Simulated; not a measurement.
The calculation used an electronic-structure code, DFT PBE, scalar-relativistic, plane waves, PAW. All cells share a 420 eV cutoff and Γ-centred k meshes spaced about 0.3 Å⁻¹ or finer (0.25 for metals, 2π included). Collinear spin where magnetic atoms keep a moment.

Relaxed structures of RuAuCl₄, with energies over the first row. Coordination counts Cl atoms around Au and Ru (those within 1.25 times the shortest such distance or 1.15 times the sum of covalent radii).

```
#   form                    sites  V (Å³/atom)  coordination  ΔE (meV/atom)                             moments
1   Cmmm  Ru 2c; Au 2a; Cl 4h, 4i         26.0    Ru 6, Au 4              0  ferromagnetic moments up to 0.4 μB
2  P-43m      Ru 1b; Au 1a; Cl 4e         28.6    Ru 4, Au 4            295  ferromagnetic moments up to 0.4 μB
```

A further structure, relaxed alike (ferromagnetic moments up to 1.6 μB):

```
CELL_PARAMETERS angstrom
3.62012 -4.32335 0.00000
3.62012 4.32335 0.00000
0.00000 0.00000 7.23942
ATOMIC_POSITIONS crystal
Ru 0.00000 0.00000 0.00000
Au 0.00000 0.00000 0.50000
Cl 0.77910 0.77910 0.77079
Cl 0.22090 0.22090 0.77079
Cl 0.22090 0.22090 0.22921
Cl 0.77910 0.77910 0.22921
```

Q: Place it among the others.

A: It falls between rows 1 and 2, 174 meV/atom above row 1, with space group Cmmm (No. 65) and 37.8 Å³/atom. Counting Cl atoms around Au and Ru, this cell has Ru 4, Au 4 and row 1 has Ru 6, Au 4. Ru is surrounded by 4 Cl at 2.30 Å; Au has 4 Cl at 2.53 Å; around Cl lie 1 Ru at 2.30 Å and 1 Au at 2.53 Å.

Weakly bound directions are ill-defined at this level, which has no dispersion term (Cmmm at 26.0 Å³/atom, Cmmm at 37.8 Å³/atom), and this can change margins and order among such cells. Spin–orbit coupling, which can matter for Au, is left out. Another magnetic order may lie lower. Cells relaxed within their symmetry can be saddle points.

Run times: 3 of the runs behind this (PBE cell relaxation; inputs of 6 atoms) took 5.1 to 17 min of wall time each, on one thread of Intel Xeon at 2.5 GHz (Skylake/Cascade Lake). Launch command: `dft run input.yaml --threads 1 --pin off --max-ram 2560MiB --backend cpu --events-out ev --progress --plain --runs-dir out`. The hosts were shared, so the times are rough. The program was a development build.
